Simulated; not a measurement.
# Structures of Ge3Br: which is lowest?

Plane-wave DFT with scalar-relativistic PAW potentials, cutoff 420 eV, Γ-centred meshes chosen by cell and gap, Gaussian smearing with energies taken to zero width. Every cell was relaxed (cell and atoms) in a run of its own, within the symmetry of its start. Functional: PBE.

Relaxed structures (starts from databases or built by putting these elements on another compound's sites):
A. Pm-3m, 4 atoms in the computed cell, a = 4.450 Å; sites (symmetry × multiplicity) Ge 4/mm.m × 3, Br m-3m × 1; start: built
B. P6/mmm, 4 atoms in the computed cell, a = 5.115 Å, c = 5.284 Å; sites (symmetry × multiplicity) Ge -6m2 × 2 + 6/mmm × 1, Br 6/mmm × 1; start: built

Problem. Rank them by energy. Could pressure change the order?

Solution.
| structure | group | E − E(lowest) (meV/atom) | V (Å³/atom) | gap on mesh (eV) |
| --- | --- | --- | --- | --- |
| A | Pm-3m | 0.0 | 22.03 | 0.00 |
| B | P6/mmm | 407 | 29.93 | 0.00 |

A is lowest, 407 meV/atom under B. The lowest is also the densest of these, so pressure wouldn't bring one of the others in at first order. Other structures may lie lower than all of these, and vibrations aren't counted.

Spin polarisation was left out, and a magnetic state may lie lower.

Of two timed runs behind this (PBE cell relaxation; inputs of 4 atoms), the shorter took 19 s of wall time and the longer 93 s, on one thread of Arm Neoverse V1. Launch command: `dft run input.yaml --threads 1 --pin off --max-ram 2560MiB --backend cpu --events-out ev --progress --plain --runs-dir out`. The hosts were shared, and the program was a development build.
